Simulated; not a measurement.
The cell of Be₇Te is invented: random cell by space group and Wyckoff sites (P1, No. 1). Its size is a rough estimate.

```yaml
crystal:
  lattice:
    - [3.74808, 0.00000, 0.00000]
    - [-0.52026, 4.61282, 0.00000]
    - [-1.25063, -1.98665, 5.93044]
  atoms:
    - { symbol: Be, position: [0.64056, 0.60049, 0.05230] }
    - { symbol: Be, position: [0.14508, 0.61815, 0.11514] }
    - { symbol: Be, position: [0.45348, 0.67713, 0.75660] }
    - { symbol: Be, position: [0.07445, 0.86830, 0.75978] }
    - { symbol: Be, position: [0.75733, 0.39557, 0.28215] }
    - { symbol: Be, position: [0.64468, 0.08333, 0.72309] }
    - { symbol: Be, position: [0.40979, 0.17722, 0.38923] }
    - { symbol: Te, position: [0.54379, 0.00384, 0.00063] }
```

Method: DFT PBE, scalar-relativistic, plane waves, PAW. Cutoff 420 eV, Gaussian smearing, Γ-centred meshes. Cell and atoms relax first on a coarse mesh, the cell is then made exact in the group found at 0.06 to 0.08 Å, and last on a converged mesh; the steps can't lower the symmetry of their start. No spin polarisation.

A guess keeps its type if space group and coordination stay and the shape of the cell changes little (axis ratios within about 15 %, angles within 6°); the volume may change.

Task: Does this structure survive the relaxation?

Result: It doesn't keep its type. The symmetry stays P1 (No. 1). The volume per atom shrinks by 8.0 %, from 12.8 to 11.8 Å³. The shortest distance goes from 1.76 Å (Be–Be) to 2.11 Å (Be–Be). Counting neighbours within 15 % of an atom's shortest distance, the start has Be 1/2/3/5, Te 3 and the end Be 5/6/7/8/9, Te 7. In detail, at the end Be on its first site has 5 Be at 2.23–2.30 Å and 2 Te at 2.60–2.68 Å; around Be on its second site lie 3 Be at 2.11–2.13 Å, 4 Be at 2.30–2.42 Å and 1 Te at 2.48 Å; Te has 7 Be at 2.48–2.75 Å and 2 Be at 3.00–3.01 Å; 5 more sites not described.

```xyz
8
Lattice="3.7748 0.0000 0.0000 -0.0322 4.3550 0.0000 -0.8121 -1.1957 5.7385" Properties=species:S:1:pos:R:3 pbc="T T T"
Be    1.5877    0.6116    0.2226
Be    0.8702    2.7700    3.8989
Be    0.8601    1.6122    2.1161
Be    0.8428    3.8521    2.0897
Be    1.2354    0.4899    4.0614
Be    2.7013    0.5574    2.2388
Be    2.7121    2.7412    2.4403
Te   -0.6348    1.5383    5.4333
```

Formation energies are uncorrected and refer to the elements' standard structures at the same level.

Task: At what energy does it end?

Result: +0.33 eV/atom. A positive value: parting into the elements would lower its energy.

The last run used an 8×8×6 mesh (in the run's order of axes) for its 8-atom cell and Gaussian smearing of 0.10 eV. These runs have no spin–orbit coupling, which can matter for Te. The reference form of Te is held partly by dispersion forces, which this level lacks. Another cell of the same search, in P-3, lies 271 meV/atom lower, so this cell isn't the stable form at this level.

In counts of neighbours, a slash parts the counts of unlike sites.

Cost: 4 of the runs behind this (inputs of 8 to 16 atoms; 1 unconverged or failed) lasted 1.7 to 4.2 min of wall time each, on one thread of Intel Xeon at 2.7 GHz. Launch command: `dft run input.yaml --threads 1 --pin off --max-ram 2560MiB --backend cpu --events-out ev --progress --plain --runs-dir out`. The hosts were shared with other jobs. The program was a development build.
